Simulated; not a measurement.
## Os3Cl: from a trial structure to a relaxed crystal

Theory: DFT PBE, scalar-relativistic, plane waves, PAW. Cutoff 420 eV, Γ-centred k mesh, Gaussian smearing, no spin polarisation in the final step.

The start puts Os3Cl on the BiF3 (D0_3) structure type (Fm-3m, No. 225), with Cl in place of Bi, Os in place of F, at a guessed volume.

```xyz
4
Lattice="0.0000 3.3503 3.3503 3.3503 0.0000 3.3503 3.3503 3.3503 0.0000" Properties=species:S:1:pos:R:3 pbc="T T T"
Os    3.3503    3.3503    3.3503
Os    1.6752    1.6752    1.6752
Os    5.0255    5.0255    5.0255
Cl    0.0000    0.0000    0.0000
```

Cell and atoms relax at zero pressure; the relaxation can't lower the symmetry of the start. After a coarse first stage the cell is made exact in the group found at 0.06 Å.

The zero of energy is the elements' standard structures at the same level (Cl₂ as a molecule); no fitted shifts are applied.

(1) Which crystal results?

(2) What are its volume, energy, density and gap?

Answers

(1) It keeps Fm-3m (No. 225). The result has the BiF3 (D0_3) structure. Conventional cell: a = 6.196 Å. Os on Wyckoff site b (1 atom of the primitive cell) has 8 Os at 2.68 Å and 6 Cl at 3.10 Å; Os on Wyckoff site c (2 atoms of the primitive cell) has 4 Cl at 2.68 Å, 4 Os at 2.68 Å and 6 Os at 3.10 Å; Cl is coordinated by 8 Os at 2.68 Å and 6 Os at 3.10 Å.

```cif
data_structure
_symmetry_space_group_name_H-M 'Fm-3m'
_symmetry_Int_Tables_number 225
_cell_length_a 6.1959
_cell_length_b 6.1959
_cell_length_c 6.1959
_cell_angle_alpha 90.000
_cell_angle_beta 90.000
_cell_angle_gamma 90.000
_cell_volume 237.85
loop_
_atom_site_label
_atom_site_type_symbol
_atom_site_symmetry_multiplicity
_atom_site_Wyckoff_symbol
_atom_site_fract_x
_atom_site_fract_y
_atom_site_fract_z
_atom_site_occupancy
Os1 Os 4 b 0.50000 0.00000 0.00000 1
Os2 Os 8 c 0.25000 0.75000 0.75000 1
Cl1 Cl 4 a 0.00000 0.00000 0.00000 1
```

(2) The volume per atom is 14.87 Å³ and the density is 16.93 g/cm³. The energy over the elements is 1.30 eV/atom. The gap on the 14×14×14 mesh is 0 eV (a metal).

The final run used a 14×14×14 mesh on its 4-atom cell and 0.10 eV smearing. For metals, differences of a few meV/atom aren't resolved. Spin–orbit coupling is left out. A structure relaxed within its symmetry needn't be a true minimum.

Cost: 4 runs of about 1.3 core-minutes in all, on Intel Xeon Platinum 8259CL (Skylake/Cascade Lake) (shared hosts).